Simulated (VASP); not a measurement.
Write the native input for VASP 6.6.1 that does the following.

- Task: single point
- Functional: r2SCAN
- Dispersion: D3(BJ)
- Potentials or basis: VASP PAW PBE potentials, release 64 (S, O)
- Cutoff: 520 eV
- k mesh: 1 × 1 × 1
- Occupations: fermi-dirac, width 0.05 eV
- Spin: no spin polarisation
- Dipole correction: no
- Further INCAR settings: LREAL = Auto; ALGO = Normal; EDIFF = 1e-06; NBANDS = 69

The system is SO2.

```
S O
1.0
     7.62888    0.00000    0.00000
     0.00000    7.62888    0.00000
     0.00000    0.00000    7.62888
S O
6 12
Cartesian
  3.3293 6.1443 4.1393
  2.7928 3.3131 7.6601
  7.9695 7.2968 7.0328
  6.8196 3.2819 1.3290
  0.2781 3.7555 4.8839
  6.7197 7.4935 3.2389
  3.4208 4.8031 3.6502
  2.0654 6.8297 4.0042
  2.8671 4.5150 6.9105
  2.1914 2.1970 6.9093
  6.8255 7.9702 6.4343
  8.1230 6.9735 8.4478
  7.9954 4.0134 1.6069
  5.5207 3.8945 1.2448
  0.0927 4.4290 6.1605
  -0.7250 2.8148 4.4350
  5.4943 7.8719 2.4985
  6.6983 6.2331 3.8752
```

The cell was built by a generator and needn't be a form met in nature.

These files were run (other wordings do the same):

POSCAR

```
SO2
1.0
    7.6288840000      0.0000000000      0.0000000000
    0.0000000000      7.6288840000      0.0000000000
    0.0000000000      0.0000000000      7.6288840000
S O
6 12
Direct
    0.4364072124      0.8053995840      0.5425826373
    0.3660823785      0.4342837039      1.0040918174
    1.0446482080      0.9564701731      0.9218648494
    0.8939184290      0.4301939838      0.1742063453
    0.0364535625      0.4922738372      0.6401853797
    0.8808234599      0.9822537608      0.4245575106
    0.4484011030      0.6295940533      0.4784710319
    0.2707342253      0.8952423448      0.5248736250
    0.3758216798      0.5918296831      0.9058336711
    0.2872504025      0.2879844549      0.9056763742
    0.8946918055      1.0447399646      0.8434130077
    1.0647691065      0.9140917597      1.1073441410
    1.0480432000      0.5260795681      0.2106336916
    0.7236576149      0.5104940644      0.1631693443
    0.0121511875      0.5805567367      0.8075230925
   -0.0950335593      0.3689661555      0.5813432214
    0.7201970826      1.0318547248      0.3275053075
    0.8780183314      0.8170395565      0.5079642055
```

INCAR.step1

```
  ALGO = Normal
  EDIFF = 1E-4
  ENCUT = 520
  GGA = PE
  ISMEAR = -1
  LASPH = T
  LCHARG = F
  LREAL = Auto
  LWAVE = T
  NBANDS = 69
  NELM = 80
  PREC = Accurate
  SIGMA = 0.05
```

INCAR.step2

```
  ALGO = Normal
  EDIFF = 1E-6
  ENCUT = 520
  ISIF = 2
  ISMEAR = -1
  ISTART = 1
  IVDW = 12
  LASPH = T
  LCHARG = F
  LMIXTAU = T
  LREAL = Auto
  LWAVE = F
  METAGGA = R2SCAN
  NBANDS = 69
  NELM = 80
  PREC = Accurate
  SIGMA = 0.05
  VDW_A1 = 0.49484001
  VDW_A2 = 5.73083694
  VDW_S6 = 1.0
  VDW_S8 = 0.78981345
```

KPOINTS

```
k-points
0
Gamma
  1 1 1
```

Potentials or basis: VASP PAW PBE potentials, release 64 (S, O).

Run with:

```bash
$ cat potpaw_PBE.64/S/POTCAR potpaw_PBE.64/O/POTCAR > POTCAR
$ cp INCAR.step1 INCAR
$ mpirun -np 1 vasp_gam > vasp.out
$ cp INCAR.step2 INCAR
$ mpirun -np 1 vasp_gam > vasp.out
```

Results of the run:

```json
{
 "Pressure": "-1.3 GPa",
 "Largest force": "3.165 eV/Å",
 "Band gap on the k mesh": "3.17 eV, direct",
 "Dispersion energy per atom": "-0.038 eV"
}
```

Caveat: the PAW data sets were made with another functional, which shifts forces and pressure a little.

It took 3.7 min on 1 thread of Intel(R) Xeon(R) Platinum 8488C (Sapphire Rapids), with other jobs on the host, peak memory 0.52 GiB.
